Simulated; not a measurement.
Theory: DFT PBE, scalar-relativistic, plane waves, PAW. All cells share a 420 eV cutoff and Γ-centred k meshes spaced at most about 0.3 Å⁻¹ (about 0.25 or finer for metals, 2π included). No spin polarisation.

Temperature and zero-point effects are left out.

Compare these two cells of AlV2N3, each relaxed at this level.

A.

```
Al V N
1.0
     4.80607    0.00000    0.00000
    -2.40303    4.16218    0.00000
     0.00000    0.00000    2.63435
Al V N
1 2 3
Direct
  0.00000 0.00000 0.00000
  0.66667 0.33333 0.00000
  0.33333 0.66667 0.00000
  0.33684 0.33684 0.50000
  0.00000 0.66316 0.50000
  0.66316 0.00000 0.50000
```

B.

```
Al V N
1.0
     3.32068    0.00000    0.00000
    -1.66034    2.87579    0.00000
     0.00000    0.00000   12.79447
Al V N
2 4 6
Direct
  0.33333 0.66667 0.25000
  0.66667 0.33333 0.75000
  0.33333 0.66667 0.92868
  0.33333 0.66667 0.57132
  0.66667 0.33333 0.07132
  0.66667 0.33333 0.42868
  0.33333 0.66667 0.08709
  0.33333 0.66667 0.41291
  0.33333 0.66667 0.75000
  0.66667 0.33333 0.25000
  0.66667 0.33333 0.58709
  0.66667 0.33333 0.91291
```

Question: Which form is favoured at zero pressure, and by what margin per atom?

Answer: B is lower, by 227 meV/atom. A has Al and V ordered on tungsten carbide sites, space group P-62m (No. 189), 8.8 Å³/atom and no gap on its mesh; B has space group P6_3/mmc (No. 194), 10.2 Å³/atom and no gap. Counting N atoms around Al and V (those within 1.25 times the shortest such distance or 1.15 times the sum of covalent radii; a plus sign parts nearer from farther groups), A has Al 6, V 6 and B has Al 5, V 4+1. The lower one is the more open, so pressure narrows the difference. In A, Al is surrounded by 6 N at 2.09 Å, 2 Al at 2.63 Å and 6 V at 2.77 Å; V has 6 N at 2.07 Å, 5 V at 2.63–2.77 Å and 3 Al at 2.77 Å; N has 4 V at 2.07 Å and 2 Al at 2.09 Å. In B, Al is surrounded by 3 N at 1.92 Å, 2 N at 2.08 Å and 6 V at 2.98 Å; V is surrounded by 4 N at 1.93–2.03 Å, 1 N at 2.29 Å, 3 V at 2.65 Å and 3 Al at 2.98 Å; N on a site of symmetry 3m has 4 V at 1.93–2.03 Å and 1 Al at 2.08 Å; 1 more site not described. Both come from invented guesses. Shaken at random and relaxed again, A came back.

Cells without such a test can be saddle points.
